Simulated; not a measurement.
These are results of DFT PBE, scalar-relativistic, plane waves, PAW, not measurements. Each cell gets a short relaxation within its symmetry: 420 eV, a coarse mesh through Γ, smearing of 0.2 eV, at most 16 steps to 0.08 eV/Å and 0.8 GPa. No spin polarisation. Energies are free energies per atom, good to about 0.1 eV/atom between metallic cells, end volumes are rough, and groups of ends are read at 0.1 Å.

Two unrelaxed guesses for Y₃ScRu₄:

A.

```cif
data_structure
_symmetry_space_group_name_H-M 'R-3m:H'
_symmetry_Int_Tables_number 166
_cell_length_a 6.4802
_cell_length_b 6.4802
_cell_length_c 13.4222
_cell_angle_alpha 90.000
_cell_angle_beta 90.000
_cell_angle_gamma 120.000
_cell_volume 488.12
loop_
_atom_site_label
_atom_site_type_symbol
_atom_site_symmetry_multiplicity
_atom_site_Wyckoff_symbol
_atom_site_fract_x
_atom_site_fract_y
_atom_site_fract_z
_atom_site_occupancy
Y1 Y 9 d 0.16667 0.33333 0.83333 1
Sc1 Sc 3 b 0.33333 0.66667 0.16667 1
Ru1 Ru 9 e 0.16667 0.33333 0.33333 1
Ru2 Ru 3 a 0.00000 0.00000 0.00000 1
```

B.

```cif
data_structure
_symmetry_space_group_name_H-M 'Im-3m'
_symmetry_Int_Tables_number 229
_cell_length_a 6.9379
_cell_length_b 6.9379
_cell_length_c 6.9379
_cell_angle_alpha 90.000
_cell_angle_beta 90.000
_cell_angle_gamma 90.000
_cell_volume 333.95
loop_
_atom_site_label
_atom_site_type_symbol
_atom_site_symmetry_multiplicity
_atom_site_Wyckoff_symbol
_atom_site_fract_x
_atom_site_fract_y
_atom_site_fract_z
_atom_site_occupancy
Y1 Y 6 b 0.50000 0.00000 0.00000 1
Sc1 Sc 2 a 0.00000 0.00000 0.00000 1
Ru1 Ru 8 c 0.25000 0.25000 0.25000 1
```

**Question.** Compare their energies before and after the relaxation.

**Answer.** As given, B is lower by 0.37 eV/atom. Relaxed, B is lower by 0.34 eV/atom, so the order holds. A goes from R-3m at 20.3 Å³/atom to R-3m at 19.7 Å³/atom and gains 0.08 eV/atom. B goes from Im-3m at 20.9 Å³/atom to Im-3m at 19.0 Å³/atom and gains 0.06 eV/atom. The closest pair in A goes from Sc–Ru and Y–Ru at 2.92 Å to Sc–Ru and Y–Ru at 2.81 Å. The closest pair in B goes from Sc–Ru and Y–Ru at 3.00 Å to Sc–Ru and Y–Ru at 2.91 Å. At the end: counting all near atoms (those within 1.25 times the shortest distance at each site; a plus sign parts nearer from farther groups), A has Y 6+6, Sc 6+6, Ru 6+6 and B has Y 8+6, Sc 8+6, Ru 8+6.

Time and hardware: of two of the runs behind this (PBE cell relaxation; inputs of 8 atoms), the shorter took 17 s of wall time and the longer 25 s, on one thread of Arm Neoverse V1. Launch command: `dft run input.yaml --threads 1 --pin off --max-ram 2560MiB --backend cpu --events-out ev --progress --plain --runs-dir out`. The hosts were shared, and the program was a development build.
